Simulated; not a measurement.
**Ba$_{2}$Tl$_{2}$V$_{2}$O, relaxation**

input.yaml:

```yaml
crystal:
  lattice:
    - [2.40816084, 4.17105663, 0.0]
    - [-2.40816084, 4.17105663, 0.0]
    - [0.0, 0.0, 20.15274222]
  atoms:
    - { symbol: O, position: [0.3333, 0.3334, 0.75] }
    - { symbol: O, position: [0.6666, 0.6667, 0.25] }
    - { symbol: Ba, position: [0.0, 0.0, 0.0] }
    - { symbol: Ba, position: [0.0, 0.0, 0.5] }
    - { symbol: V, position: [0.3333, 0.3334, 0.6499] }
    - { symbol: V, position: [0.6666, 0.6667, 0.1499] }
    - { symbol: V, position: [0.3333, 0.3334, 0.8501] }
    - { symbol: V, position: [0.6667, 0.6667, 0.3501] }
    - { symbol: Tl, position: [0.3333, 0.3334, 0.3883] }
    - { symbol: Tl, position: [0.6666, 0.6667, 0.8883] }
    - { symbol: Tl, position: [0.3333, 0.3334, 0.1117] }
    - { symbol: Tl, position: [0.6667, 0.6667, 0.6117] }
    - { symbol: Ba, position: [0.0, 0.0, 0.25] }
    - { symbol: Ba, position: [0.0, 0.0, 0.75] }
kpoints:
  mp_grid: { grid: [6, 6, 2], shift: [0, 0, 0] }
magnetization:
  spin_polarized: true
scf:
  occupations: { method: gaussian, width: 0.0572 }
  lower_state_search: "off"
hamiltonian:
  pseudopotentials: { kind: paw }
  xc: pbe
  hubbard:
    projectors: all-electron-ortho-atomic
    sites: [{ species: V, l: d, u_eff: 3.4 }]
basis:
  ecutwfc: 420
  fft_grid_basis: typed
relax:
  max_steps: 60
output:
  forces: true
  stress: true
  eigenvalues: true
  populations: true
  elf: true
  write_potential: true
  volumetric_format: npy
  dos:
    e_range: [-12, 8]
    de: 0.05
    projected: { site_lists: { Ba: [Ba], O: [O], Tl: [Tl], V: [V] } }
  bader: false
checkpoint:
  read: saved_state
```

Launch command:

```bash
dft run input.yaml --threads 2 --pin off --max-ram 4096MiB --backend cpu --events-out ev --progress --plain --runs-dir out
```

Origin of the cell: a known structure type with other elements, at an estimated volume, so it need not be a known compound.

The saved state is a converged single point of the same cell, with its larger moments on V5 down, V6 down, V7 up, V8 up.

Excerpt of the output:

```
Warning: output.stress: scf.convergence.dr2_threshold = 1e-7 eV (the SCF's general default) is looser than the 1.4e-9 eV advised for a printed stress (1e-10 eV for each atom of the cell: 14). […]
O: projections on atomic orbitals take those of the free atom [He] 2s2 2p4, of charge +0.00 (hamiltonian.pseudopotentials.projection_atoms); the dataset's partial waves leave at most 1.9e-8 o […]
Ba: projections on atomic orbitals take those of the free atom [Kr 4d10] 5s2 5p6 6s2, of charge +0.00 (hamiltonian.pseudopotentials.projection_atoms); the dataset's partial waves leave at mos […]
V: projections on atomic orbitals take those of the free atom [Ne] 3s2 3p6 3d3 4s2, of charge +0.00 (hamiltonian.pseudopotentials.projection_atoms); the dataset's partial waves leave at most […]
Tl: projections on atomic orbitals take those of the free atom [Xe 4f14] 5d10 6s2 6p1, of charge +0.00 (hamiltonian.pseudopotentials.projection_atoms); the dataset's partial waves leave at mo […]
band count auto-derived: 98 (N_el = 156.0; filled up to band 78; 94 by the electrons, moments and atoms)
Pseudopotentials: kind: paw
Pseudopotential: O, paw, valence charge 6, recommended cutoff 420 eV (normal), O.paw
Pseudopotential: Ba, paw, valence charge 10, recommended cutoff 420 eV (normal), Ba.paw
Pseudopotential: V, paw, valence charge 13, recommended cutoff 420 eV (normal), V.paw
Pseudopotential: Tl, paw, valence charge 13, recommended cutoff 420 eV (normal), Tl.paw
Functional definition: PBE
[… 18 lines left out …]
Initial density: read from a saved state, or passed on in memory by an earlier SCF of this step, an earlier step, the calling program or the single point that the run made first
Functional: x = pbe(κ = 0.804, μ = 0.219515), c = pbe(β = 0.066725)
SCF iter   1: F=—  HF=-82350.996336 eV  Δρ=3.00e-3  dr2=2.64e-2  dr2_m=1.90e-2  M=-0.001 μB ∫|m|=14.747 μB
SCF iter   2: F=—  HF=-82351.207032 eV  Δρ=1.94e-3  dr2=4.56e-3  dr2_m=8.07e-3  M=-0.001 μB ∫|m|=14.683 μB
SCF iter   3: F=—  HF=-82351.396905 eV  Δρ=9.85e-4  dr2=2.24e-3  dr2_m=2.07e-3  M=-0.000 μB ∫|m|=14.660 μB
SCF iter   4: F=—  HF=-82351.467616 eV  Δρ=2.04e-4  dr2=6.60e-4  dr2_m=1.01e-4  M=-0.000 μB ∫|m|=14.618 μB
SCF iter   5: F=—  HF=-82351.468577 eV  Δρ=1.45e-4  dr2=4.00e-4  dr2_m=2.07e-5  M=-0.000 μB ∫|m|=14.594 μB
SCF iter   6: F=—  HF=-82351.468671 eV  Δρ=7.02e-5  dr2=9.47e-5  dr2_m=8.12e-6  M=0.000 μB ∫|m|=14.585 μB
SCF iter   7: F=—  HF=-82351.468664 eV  Δρ=4.68e-5  dr2=3.58e-5  dr2_m=2.34e-6  M=-0.000 μB ∫|m|=14.577 μB
SCF iter   8: F=—  HF=-82351.468673 eV  Δρ=3.24e-5  dr2=2.04e-5  dr2_m=8.77e-7  M=0.000 μB ∫|m|=14.576 μB
SCF iter   9: F=—  HF=-82351.468676 eV  Δρ=1.60e-5  dr2=6.36e-6  dr2_m=3.77e-7  M=0.000 μB ∫|m|=14.575 μB
SCF iter  10: F=—  HF=-82351.468677 eV  Δρ=1.71e-5  dr2=2.13e-6  dr2_m=3.39e-7  M=0.000 μB ∫|m|=14.576 μB
SCF iter  11: F=—  HF=-82351.468677 eV  Δρ=8.17e-6  dr2=5.01e-7  dr2_m=6.44e-8  M=-0.000 μB ∫|m|=14.576 μB
SCF iter  12: F=—  HF=-82351.468677 eV  Δρ=2.58e-6  dr2=1.37e-7  dr2_m=1.14e-8  M=0.000 μB ∫|m|=14.576 μB
SCF iter  13: F=-82351.468677 eV  HF=-82351.468677 eV  Δρ=1.61e-6  dr2=2.71e-8  dr2_m=3.17e-9  M=0.000 μB ∫|m|=14.577 μB
relax step   1: F+E_penalty+E_count = -82351.468677 eV  Δ(F+E_penalty+E_count) = +0.000e0 eV  max|allowed force component| = 2.252e-1 eV/Å  Δτ_max = 0.0000 Å  (13 SCF iters, accepted)
relax step   2: F+E_penalty+E_count = -82351.526245 eV  Δ(F+E_penalty+E_count) = -5.757e-2 eV  max|allowed force component| = 1.305e-1 eV/Å  Δτ_max = 0.0934 Å  (11 SCF iters, dr2 threshold 3.17e-6 eV, accepted)
relax step   3: F+E_penalty+E_count = -82351.534833 eV  Δ(F+E_penalty+E_count) = -8.588e-3 eV  max|allowed force component| = 2.511e-2 eV/Å  Δτ_max = 0.0316 Å  (10 SCF iters, dr2 threshold 1.06e-6 eV, accepted)
relax step   4: F+E_penalty+E_count = -82351.535153 eV  Δ(F+E_penalty+E_count) = -3.203e-4 eV  max|allowed force component| = 3.340e-3 eV/Å  Δτ_max = 0.0067 Å  (11 SCF iters, accepted)
SCF 4 converged in 11 iterations: F = -82351.535153 eV  dr2 = 3.39e-8
SCF converged after 11 iterations
Magnetization: -0.0003 μB (77.9999 up, 78.0001 down)
Absolute magnetization: 14.5920 μB (∫|ρ↑−ρ↓|, with the PAW one-centre terms)
Spin contamination: 7.8899 ħ² per cell (⟨S²⟩ above its minimum at these occupations)
Per-site moments (μB) at R_I (Å): [(-2.878e-5, 0.846178), (3.799e-5, 0.846169), (-1.516e-5, 1.442219), (-1.672e-5, 1.442215), (-2.342445, 0.846181), (-2.342405, 0.846169), (2.342438, 0.846178 […]
Free energy (F): -82351.535153 eV
Harris-Foulkes:  -82351.535153 eV  (|F-HF|=1.88e-8)
Internal energy: -82351.516488 eV  (E = F + TS)
E sigma→0 (E₀):  -82351.525820 eV
Entropy (-TS):   -0.018665 eV (-1.333 meV/atom)
Fermi energy:    8.862982 eV
--- Per-component energies (eV) ---
  E_band       = -1193.578583
  E_kinetic    = 3701.297608
  E_local      = -12901.728034  (includes V_loc(G=0)·N_el)
  E_nonlocal   = 1442.627632
  E_hartree    = 5331.533423
  E_xc         = -2254.318412
  E_vxc        = -1947.883315  (∫ρ·V_xc dr)
  E_hubbard    = 5.101906  (on-site DFT+U / exact-exchange correction)
  E_vhub       = -15.871577  (the Hubbard potential's part of the band-sum identity)
  E_paw        = -66352.698715  (= ΣΔE_a)
  E_vpaw       = -2135.097925  (= ΣTr[D̂ρ^β])
  E_aug_tail   = 0.006026  (compensation charges beyond the density's cutoff)
  E_ewald      = -11323.337921
  E_smearing   = -0.018665  (= −TS)
  Σ components = -82351.535153   (vs F -82351.535153, Δ=0.00e0)
--- Forces (eV/Å), atoms counted from 1 ---
  atom   1  O      0.000132    -0.000078     0.000323
  atom   2  O      0.000133    -0.000071    -0.000128
  atom   3  Ba    -0.000004    -0.000001     0.000036
  atom   4  Ba    -0.000001     0.000005    -0.000031
  atom   5  V      0.000152    -0.000071     0.002487
  atom   6  V      0.000218    -0.000110     0.000698
  atom   7  V      0.000148    -0.000083    -0.000362
  atom   8  V      0.000219    -0.000101    -0.002164
  atom   9  Tl     0.000286    -0.000158     0.000723
  atom  10  Tl     0.000206    -0.000092     0.000929
  atom  11  Tl     0.000283    -0.000161    -0.000771
  atom  12  Tl     0.000193    -0.000116    -0.000542
  atom  13  Ba    -0.001125     0.000594     0.002105
  atom  14  Ba    -0.000849     0.000448    -0.003343
  max |Σ_I F_I| component: 3.81e-5 eV/Å
--- Stress (GPa, compression-positive) ---
        1.754442       0.000200       0.000002
        0.000200       1.754738       0.000002
        0.000002       0.000004       0.992402
  P = ⅓ Tr σ = 1.5005 GPa (15.005 kbar)
Occupation matrices written to <dir>
--- Relaxed structure (4 steps of the walk, 4 accepted, 0 SCFs on fresh bases) ---
  F+E_penalty+E_count = -82351.535153 eV   max|allowed force component| = 3.340e-3 eV/Å
  atoms:
    - { symbol: O, position: [0.333316, 0.333366, 0.750000] }
    - { symbol: O, position: [0.666656, 0.666674, 0.249997] }
    - { symbol: Ba, position: [-3.407e-5, 6.107e-5, -1.362e-6] }
    - { symbol: Ba, position: [-3.456e-5, 6.005e-5, 0.499998] }
    - { symbol: V, position: [0.333303, 0.333388, 0.648210] }
    - { symbol: V, position: [0.666636, 0.666718, 0.148208] }
    - { symbol: V, position: [0.333303, 0.333388, 0.851790] }
    - { symbol: V, position: [0.666635, 0.666718, 0.351788] }
    - { symbol: Tl, position: [0.333294, 0.333399, 0.394832] }
    - { symbol: Tl, position: [0.666630, 0.666732, 0.894832] }
    - { symbol: Tl, position: [0.333296, 0.333400, 0.105165] }
    - { symbol: Tl, position: [0.666631, 0.666731, 0.605164] }
    - { symbol: Ba, position: [4.302e-5, -8.683e-5, 0.249966] }
    - { symbol: Ba, position: [2.487e-5, -4.871e-5, 0.750051] }
--- Löwdin populations: 14 sites ---
  site symbol       q [e]    m [muB]
     0      O      7.0898    -0.0000
     1      O      7.0898     0.0000
     2     Ba      8.2971    -0.0000
     3     Ba      8.2971    -0.0000
     4      V     12.3676    -3.5045
     5      V     12.3679    -3.5046
     6      V     12.3680     3.5046
     7      V     12.3677     3.5045
     8     Tl     14.3467    -0.1940
     9     Tl     14.3471    -0.1953
    10     Tl     14.3470     0.1951
    11     Tl     14.3466     0.1938
    12     Ba      8.3191     0.0000
    13     Ba      8.3191    -0.0000
  spilling = 0.011087 (of n_electrons = 156.000000)
```

Before:

Space group P6_3/mmc (No. 194); the run's cell has a = 4.816 Å, b = 4.816 Å, c = 20.153 Å, α = 90.00°, β = 90.00°, γ = 60.00°. Shortest distances: O–V 2.02 Å, Ba–O 2.78 Å, Tl–V 2.89 Å, Ba–V 3.44 Å, Ba–Tl 3.58 Å.

After:

Space group P6_3/mmc (No. 194); the run's cell has a = 4.816 Å, b = 4.816 Å, c = 20.153 Å, α = 90.00°, β = 90.00°, γ = 60.00°. Shortest distances: O–V 2.05 Å, Ba–O 2.78 Å, Tl–V 2.91 Å, Ba–V 3.45 Å, Ba–Tl 3.50 Å.

* Free energy lowered by: 4.7 meV/atom
* Final pressure: 1.50 GPa
* Relaxation steps listed: 4
* Site moments at the end (small spheres, which read low): V5 -2.3, V6 -2.3, V7 +2.3, V8 +2.3 μB
* Total moment: 0.00 μB

Caveats: no spin-orbit coupling, though heavy elements are present; the SCF threshold is looser than advised for a stress; the magnetic state was chosen at the start cell and may not be the lowest after relaxing.

The run took 25 min on 2 threads of Arm Neoverse V1, on a shared host, peak memory 2.9 GiB, from a saved density.
